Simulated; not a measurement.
# SnSSe: the band gap up the ladder of functionals

An exercise on one series of results from a longer session: the logs are not shown, and one member is left open.

The runs shown are made with an electronic-structure code. PAW datasets, plane waves. All values are calculated for a non-magnetic cell, which may be hypothetical.

2 further runs of the same task are left out: 1 for a known fault of the program, 1 that didn't finish.

## Starting point

The cell was relaxed beforehand with r2SCAN.

In-plane lattice: a = 3.673 Å, b = 3.673 Å, γ = 120.0°; thickness between the outer nuclei 3.30 Å. Sn has 3 S at 2.64 Å and 3 Se at 2.74 Å; S has 3 Sn at 2.64 Å; Se has 3 Sn at 2.74 Å.

The structure in full:

```xyz
3
Lattice="3.6726 0.0000 0.0000 -1.8363 3.1806 0.0000 0.0000 0.0000 30.3293" Properties=species:S:1:pos:R:3 pbc="T T F"
Sn    0.0000    2.1204    9.0512
S     1.8363    1.0602   10.6263
Se    1.8363    1.0602    7.3226
```
Periodic in the plane only; c spans the vacuum.

The first run:

input.yaml reads:

```yaml
crystal:
  lattice:
    - [3.6726056542, 0.0, 0.0]
    - [-1.8363028271, 3.1805697946, 0.0]
    - [0.0, 0.0, 30.3293154784]
  atoms:
    - { symbol: Sn, position: [0.3333333333, 0.6666666667, 0.2984291851] }
    - { symbol: S, position: [0.6666666667, 0.3333333333, 0.3503638057] }
    - { symbol: Se, position: [0.6666666667, 0.3333333333, 0.2414348161] }
  periodic: [true, true, false]
kpoints:
  mp_grid: { grid: [12, 12, 1] }
  band_path:
    path:
      - [0, 0, 0]
      - [0.5, 0, 0]
      - [0.333333333333, 0.333333333333, 0]
      - [0, 0, 0]
    npoints: 10
hamiltonian:
  xc: pbe
scf:
  occupations: { method: fermi_dirac, width: 0.02 }
  n_extra_bands: 4
output:
  forces: true
  stress: true
  eigenvalues: true
```

Steps of the session up to this table: PBE band path; r2SCAN; HSE06; PBE+SOC; PBE0 at the same geometry; LDA at the same geometry.

One of the session's tables, all rows but one given; the rest of the session is left out.

| level | gap (eV) |
| --- | --- |
| PBE | ? |
| r2SCAN | 0.48 |
| HSE06 | 0.84 |
| PBE+SOC | 0.10 |
| PBE0 | 1.53 |
| LDA | 0.10 |

**Question.** Estimate the row for PBE.

As computed: gap (eV): 0.23. In the column «gap (eV)» it lies between LDA (0.10) and r2SCAN (0.48).

Meshes: PBE 12×12×1, r2SCAN 12×12×1, HSE06 6×6×1, PBE+SOC 12×12×1, PBE0 6×6×1, LDA 12×12×1

In words: The gap runs from 0.10 eV (LDA) to 1.53 eV (PBE0). Against HSE06, PBE is short by 0.61 eV, at 27 % of it, and r2SCAN 56 %. PBE0 lies 0.68 eV above HSE06, which differs from it by screening the long-range exchange.

To keep in mind: Warnings in the runs' records: stress scf threshold loose, stress exchange threshold loose.
